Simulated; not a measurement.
What DFT gives for Li2Au

```yaml
crystal:
  lattice:
    - [-0.01144, 3.10911, 3.16684]
    - [3.13150, 0.01524, 3.14017]
    - [3.13957, 3.09052, 0.00716]
  atoms:
    - { symbol: Li, position: [0.23425, 0.23799, 0.23137] }
    - { symbol: Li, position: [0.59699, 0.46462, 0.45447] }
    - { symbol: Au, position: [0.79656, 0.61802, 0.74197] }
```

Method: PBE, no spin polarisation; PAW, plane waves to 420 eV, 5×5×5 (shifted by 0.5, 0.5, 0 steps) mesh, fermi-dirac occupations (width 0.1 eV), atoms fixed.

(1) Which element gives electrons and which takes them?

(2) Which atom feels the largest force, and which way?

(3) Metal or insulator?

(4) What do density and ELF say about some of the short contacts?

(5) Is the cell too large or too small?

Origin: a cell with a point defect, so it need not be a known compound. Caveats: the k mesh is coarse if the cell is a metal.

## Answers

(1) Bader charges in e: Li +0.84, Au -1.67. In the mean Li gives up most and Au takes most.

(2) The largest is on Li2: 1.34 eV/Å, components (-0.16, -0.77, -1.09). It makes 134° with the line to a nearest neighbour, Li1 at 2.32 Å, pointing away from it.

(3) It is a metal, with about 1.6 states/eV a cell as the mean within 0.25 eV of the Fermi level.

(4) Li–Li at 2.32 Å: least valence density 0.06 e/Å³ and ELF 0.07 there. Li–Au at 2.33 Å: least valence density 0.19 e/Å³ and ELF 0.07 there. Both are smooth PAW fields, read partly inside the augmentation spheres.

(5) The pressure is -1.3 GPa (compression positive), so with the atoms held at these fractions the cell would first shrink; the forces are large, so a full relaxation may end otherwise. The principal stresses -4.1, -0.4, 0.6 GPa differ, so its shape would change too.

Time and hardware: the run behind this (3 atoms in its input) took 14 s of wall time on 2 threads (processor not recorded). The program was a development build.
